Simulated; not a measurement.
The calculation used DFT PBE, scalar-relativistic, plane waves, PAW. All cells share a 420 eV cutoff and Γ-centred k meshes spaced at most about 0.3 Å⁻¹ (about 0.25 or finer for metals, 2π included). No spin polarisation.

All energies are static (0 K, no zero-point motion).

Two forms of CuGe3Sb2I were relaxed alike.

A.

```
CELL_PARAMETERS angstrom
4.10050 0.00000 0.00000
0.00000 10.01362 0.00000
0.00000 0.00000 4.41476
ATOMIC_POSITIONS crystal
Cu 0.50000 0.50000 0.41587
Ge 0.50000 0.63540 0.93508
Ge 0.50000 0.36460 0.93508
Ge 0.00000 0.00000 0.61853
Sb 0.00000 0.70112 0.55462
Sb 0.00000 0.29888 0.55462
I 0.50000 0.00000 0.12291
```

B.

```
CELL_PARAMETERS angstrom
4.19863 0.00000 0.00000
-2.09931 3.63612 0.00000
0.00000 0.00000 12.71989
ATOMIC_POSITIONS crystal
Cu 0.00000 0.00000 0.00000
Ge 0.33333 0.66667 0.15517
Ge 0.33333 0.66667 0.84483
Ge 0.66667 0.33333 0.00000
Sb 0.66667 0.33333 0.26451
Sb 0.66667 0.33333 0.73549
I 0.66667 0.33333 0.50000
```

Question: Which is lower in energy, and by how much?

Answer: A is lower, by 45 meV/atom. A has space group Pmm2 (No. 25), 25.9 Å³/atom and no gap on its mesh; B has space group P-6m2 (No. 187), 27.7 Å³/atom and no gap. The shortest distance is 2.52 Å (Cu–Ge) in A and 2.42 Å (Cu–Ge) in B. The denser one is the lower, and pressure would at first widen the difference. Even the lower one lies +0.16 eV/atom against the reference forms of the elements (uncorrected), so neither is stable at this level. In A, Cu has 4 Ge at 2.52–2.66 Å and 4 Sb at 2.94 Å; Ge on a site of symmetry m is surrounded by 2 Cu at 2.52–2.66 Å, 1 Ge at 2.71 Å and 2 Sb at 2.73 Å; Sb is surrounded by 2 Ge at 2.73 Å, 2 Cu at 2.94 Å and 1 Ge at 3.01 Å; around I lie 4 Ge at 3.00–3.03 Å; 1 more site not described. In B, Cu has 3 Ge at 2.42 Å and 6 Ge at 3.13 Å; Ge on a site of symmetry 3m has 3 Sb at 2.79 Å, 3 Cu at 3.13 Å and 3 Ge at 3.13 Å; Sb has 3 Ge at 2.79 Å, 1 I at 3.00 Å and 1 Ge at 3.36 Å; I is surrounded by 2 Sb at 3.00 Å; 1 more site not described. Both come from invented guesses.

These runs have no spin–orbit coupling, which can matter for I and Sb. No Hubbard U is applied to the 3d shell of Cu. Cells relaxed within their symmetry can be saddle points.
